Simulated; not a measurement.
The calculation used DFT PBE, scalar-relativistic, plane waves, PAW. All cells share a 420 eV cutoff and Γ-centred k meshes spaced at most about 0.3 Å⁻¹ (about 0.25 or finer for metals, 2π included). No spin polarisation.

These are static total energies at zero pressure.

Two forms of Ta₃AlN₄ were relaxed alike.

A.

```
CELL_PARAMETERS angstrom
2.96646 0.00000 0.00000
0.00000 4.35425 0.00000
0.00000 0.00000 6.38881
ATOMIC_POSITIONS crystal
Ta 0.00000 0.00000 0.00000
Ta 0.50000 0.50000 0.24559
Ta 0.50000 0.50000 0.75441
Al 0.00000 0.00000 0.50000
N 0.00000 0.50000 0.00000
N 0.50000 0.00000 0.28524
N 0.00000 0.50000 0.50000
N 0.50000 0.00000 0.71476
```

B.

```
CELL_PARAMETERS angstrom
3.17055 -4.34384 0.00000
3.17055 4.34384 0.00000
0.00000 0.00000 2.97817
ATOMIC_POSITIONS crystal
Ta 0.00000 0.00000 0.00000
Ta 0.00000 0.50000 0.50000
Ta 0.50000 0.00000 0.50000
Al 0.50000 0.50000 0.00000
N 0.26674 0.73326 0.00000
N 0.73326 0.26674 0.00000
N 0.28191 0.28191 0.50000
N 0.71809 0.71809 0.50000
```

Task: Which is lower in energy, and by how much?

Result: B is lower, by 25 meV/atom. A has Ta and Al ordered on rock salt sites, space group Pmmm (No. 47), 10.3 Å³/atom and no gap on its mesh; B has Ta and Al ordered on rock salt sites, space group Cmmm (No. 65), 10.3 Å³/atom and no gap. In A, Ta on a site of symmetry mmm has 2 N at 2.18 Å, 4 N at 2.35 Å, 10 Ta at 2.97–3.07 Å and 2 Al at 3.19 Å; Al is surrounded by 4 N at 2.02 Å, 2 N at 2.18 Å, 2 Al at 2.97 Å and 10 Ta at 3.10–3.19 Å; around N on a site of symmetry mmm lie 6 Ta at 2.16–2.18 Å; 3 more sites not described. In B, Ta on a site of symmetry mmm is surrounded by 6 N at 2.32–2.33 Å, 10 Ta at 2.98–3.07 Å and 2 Al at 3.17 Å; Al has 6 N at 2.03 Å, 2 Al at 2.98 Å and 10 Ta at 3.07–3.17 Å; around N on a site of symmetry m2m lie 1 Al at 2.03 Å, 4 Ta at 2.18 Å and 1 Ta at 2.32 Å; 2 more sites not described. Both come from invented guesses. The lowest form computed isn't among them: it has Ta and Al ordered on tungsten carbide sites, space group P-6m2 (No. 187), 10.5 Å³/atom and lies 86 meV/atom below the best shown.

For metals, differences of a few meV/atom aren't resolved. These runs have no spin–orbit coupling, which can matter for Ta. Cells relaxed within their symmetry can be saddle points. Some structure types and database cells were kept out of the candidates from the start, so a known form may be missing.
